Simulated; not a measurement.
# Cu started on an In site and Cu started on an In site, 8.80 Å apart on the ideal sites in bixbyite In2O3, 80 atoms, charge 0 (first site at 0.534, 0.500, 0.250 in fractions of the cell)

All numbers come from an electronic-structure code (PAW, plane waves, no spin–orbit coupling) at the single k point (¼, ¼, ¼) without its symmetry partners. The atoms were relaxed with PBEsol in a fixed cell; other functionals are single points on those atoms unless said otherwise. The valence top and gap of the host come from its small cell on a dense mesh, with the band extrema sought between the mesh points, lined up by the mean potential, PBEsol gap 1.04 eV, HSE06 gap 2.59 eV, r²SCAN gap 1.65 eV.

Cell: a = 10.161 Å, b = 10.161 Å, c = 10.161 Å, α = 90.00°, β = 90.00°, γ = 90.00°.

Nearest atoms after relaxation, from the placed atom (for vacancies from the middle of the vacant sites): O at 1.88 Å, O at 1.88 Å, O at 2.00 Å, O at 2.01 Å, O at 2.44 Å, O at 2.45 Å, In at 3.29 Å, In at 3.30 Å.

Chemical potentials μ are those of reference phases of the elements at zero temperature by the same functional (the usual solids, diamond for C, grey Sn, and the molecules H2, N2, O2, F2, Cl2, Br2 and S8).

| functional | E(defect) − E(host) − Σ nμ + q·E_VBM (eV) | monopole (eV) | alignment (eV) | formation energy at E_F = VBM (eV) | moment (μB) | wall time, shared host |
| --- | --- | --- | --- | --- | --- | --- |
| PBEsol | 8.01 | 0.00 | 0.00 | 8.01 | 2.0 | 23 s on NVIDIA GB300 (relaxation) |
| HSE06 | 8.63 | 0.00 | 0.00 | 8.63 | 2.0 | 2.8 min on NVIDIA GB300 |
| r²SCAN | 8.34 | 0.00 | 0.00 | 8.34 | 2.0 | 12 s on NVIDIA GB300 |

HSE06 one-electron levels near the gap (the ten most localised at most), from the host's valence top:

```csv
level (eV),spin,filling,atoms sharing it,element of the atom with most weight
-0.13,up,1.00,21.0,O
-0.12,down,1.00,28.0,spread
-0.08,up,1.00,19.3,O
-0.07,down,1.00,21.0,O
0.03,up,1.00,8.7,O
0.03,down,1.00,9.1,O
2.12,down,0.00,4.1,Cu
2.19,up,0.00,4.1,Cu
2.19,down,0.00,4.8,Cu
2.48,down,0.00,3.5,Cu
```

r²SCAN one-electron levels near the gap (the ten most localised at most), from the host's valence top:

| level (eV) | spin | filling | atoms sharing it | element of the atom with most weight |
| --- | --- | --- | --- | --- |
| -0.14 | up | 1.00 | 21.3 | O |
| -0.05 | up | 1.00 | 17.7 | O |
| -0.04 | down | 1.00 | 20.0 | O |
| -0.02 | up | 1.00 | 12.4 | Cu |
| 0.31 | up | 1.00 | 5.5 | Cu |
| 0.31 | down | 1.00 | 5.5 | Cu |
| 1.08 | down | 0.00 | 4.8 | Cu |
| 1.12 | up | 0.00 | 4.5 | Cu |
| 1.13 | down | 0.00 | 5.6 | Cu |
| 1.42 | down | 0.00 | 3.8 | Cu |

PBEsol tends to spread a hole over several anions where a hybrid would trap it on one, and single points on PBEsol atoms lack that distortion.

All elements are taken at their own reference at once; growth conditions shift these energies, within the limits that competing phases set.

One k point and a cell of this size can leave errors of several tenths of an eV in such numbers.

Replacing In(III) by neutral Cu leaves each copper formally Cu(III), with two holes in strongly Cu–O antibonding d states. The total moment of 2.0 μB, together with three empty spin-down levels and one empty spin-up level, suggests unlike spin states: one copper high-spin, the other low-spin with its holes paired in one orbital. The four short Cu–O contacts at the first site, against weak ones at 2.44 and 2.45 Å, would suit the low-spin partner, since they push one d orbital well above the rest.

The high formation energy fits the loss of strong In–O bonding and the reluctance of copper to reach the trivalent state, even in an oxide. In HSE06 the empty levels at 2.12 and 2.19 eV lie high in the gap, which points to deep electron traps rather than a source of mobile holes. In n-type material the coppers would probably capture electrons and move towards Cu(II). Without the energy of an isolated Cu or another spin arrangement, neither pair binding nor magnetic coupling follows.
